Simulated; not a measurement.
# YbGeBH: reading a single point

```yaml
crystal:
  lattice:
    - [1.96817, 3.47822, -0.06325]
    - [-1.93063, 3.45655, -0.04480]
    - [-0.02133, -0.07213, 4.27597]
  atoms:
    - { symbol: B, position: [0.65021, 0.68819, 0.54935] }
    - { symbol: H, position: [0.68879, 0.68172, 0.91757] }
    - { symbol: Ge, position: [0.35237, 0.34653, 0.45046] }
    - { symbol: Yb, position: [0.98791, 0.00426, 0.02356] }
```

Method: PBE, with U_eff = 3.12 eV on Yb f (all-electron-ortho-atomic projectors), collinear spin; PAW, plane waves to 420 eV, 5×5×4 (shifted by 0, 0.5, 0.5 steps) mesh, fermi-dirac occupations (width 0.1 eV), atoms fixed.

The state carries no moments; the state need not be the lowest.

- Stress: The pressure is -9.4 GPa (compression positive), so with the atoms held at these fractions the cell would first shrink; the forces are large, so a full relaxation may end otherwise. The principal stresses -13.3, -9.1, -5.8 GPa differ, so its shape would change too.
- Forces: The largest is on B1: 1.95 eV/Å, components (0.44, 0.52, 1.82). It makes 16° with the line to a nearest neighbour, H2 at 1.58 Å, pointing towards it.
- Electronic structure: It is a metal, with about 0.15 states/eV a cell as the mean within 0.25 eV of the Fermi level, mostly Yb f (30 %), Ge p (26 %) and Yb d (16 %).
- Charges: Bader charges in e: Yb +1.33, Ge -0.50, B -0.35, H -0.48. In the mean Yb gives up most and Ge takes most.

Origin: a cell with a point defect, so it need not be a known compound. Caveats: the k mesh is coarse if the cell is a metal; atoms or cell far from equilibrium.

Cost: the run behind this (4 atoms in its input) needed 92 s of wall time on one thread (processor not recorded). The program was a development build.
